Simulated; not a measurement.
# Li$_{2}$NiCl$_{4}$ (Cmmm) at 2 levels of theory

One geometry, relaxed with PBE; plane waves with PAW potentials, scalar-relativistic. Collinear spin; the first row ends at 2.0 μB a primitive cell. Gaps are the least over mesh and band path; pressure is positive in compression.

```
Li Ni Cl
1.0
     3.66171   -5.13470    0.00000
     3.66171    5.13470    0.00000
     0.00000    0.00000    3.56288
Li Ni Cl
2 1 4
Direct
  0.50000 0.00000 0.50000
  0.00000 0.50000 0.50000
  0.00000 0.00000 0.00000
  0.22394 0.22394 0.50000
  0.77606 0.77606 0.50000
  0.76465 0.23535 0.00000
  0.23535 0.76465 0.00000
```

```
level  cutoff (eV)  k mesh  gap (eV)  pressure (GPa)  largest moment (μB)
  PBE          420   6×6×8      1.26             0.0                 1.49
```

What comes out on the same cell with r2SCAN?

```
 level  cutoff (eV)  k mesh  gap (eV)  pressure (GPa)  largest moment (μB)
r2SCAN          500   6×6×8      2.45            -0.8                 1.61
```

The state reached may not be the lowest one. Moments started parallel, and an antiferromagnetic order may lie lower.

The structure comes from a generated guess; another structure or a mixture of phases may lie lower.

Time and hardware: 4 of the runs behind this (inputs of 7 atoms) took 12 s to 3.6 min of wall time each, on one thread of Intel Xeon 6975P-C (Granite Rapids). Among them: PBE cell relaxation (2 runs), 12 s to 1.7 min each; r2SCAN single point, 3.6 min. This isn't a like-for-like benchmark. The hosts were shared, and the program was a development build.
